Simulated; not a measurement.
All numbers below come from an electronic-structure code, DFT PBE, scalar-relativistic, plane waves, PAW. All cells share a 420 eV cutoff and Γ-centred k meshes spaced about 0.3 Å⁻¹ or finer (0.25 for metals, 2π included). No spin polarisation.

A search over trial structures of Be3CdS4 gave this relaxed cell.

```
Be Cd S
1.0
     7.26170    0.00000    0.00000
     0.00000    6.24968    0.00000
     0.00000    0.00000    5.94462
Be Cd S
6 2 8
Direct
  0.50000 0.81517 0.99951
  0.74951 0.33926 0.99921
  0.25049 0.33926 0.99921
  0.00000 0.18483 0.49951
  0.24951 0.66074 0.49921
  0.75049 0.66074 0.49921
  0.50000 0.16168 0.50437
  0.00000 0.83832 0.00437
  0.50000 0.78358 0.35755
  0.77848 0.35284 0.35673
  0.22152 0.35284 0.35673
  0.50000 0.15400 0.92669
  0.00000 0.21643 0.85755
  0.27847 0.64716 0.85673
  0.72152 0.64716 0.85673
  0.00000 0.84600 0.42669
```

Question: Is it a true minimum?

Answer: As far as tested, yes. The phonons at Γ show no imaginary mode. After random moves of the atoms it relaxes back. Other q points weren't tested. The optical modes at Γ run from 70 to 569 cm⁻¹ without the long-range field that lifts LO modes in polar insulators. Around Be on a site of symmetry m lie 4 S at 2.10–2.16 Å; Be on a site of symmetry 1 has 4 S at 2.11–2.19 Å; Cd is surrounded by 4 S at 2.51–2.52 Å; S on a site of symmetry m is surrounded by 3 Be at 2.14–2.15 Å and 1 Cd at 2.52 Å; 2 more sites not described.

Wall time of the runs, where recorded: PBE cell relaxation (16 atoms), 4 min on one thread; PBE phonon run, 14 min on 3 threads. They ran on AMD EPYC 7R43 (Zen 3). Launch command of the longer: `dft run input.yaml --threads 3 --pin off --max-ram 7680MiB --backend cpu --events-out ev --progress --plain --runs-dir out`. This isn't a like-for-like benchmark. The hosts were shared, and the program was a development build.
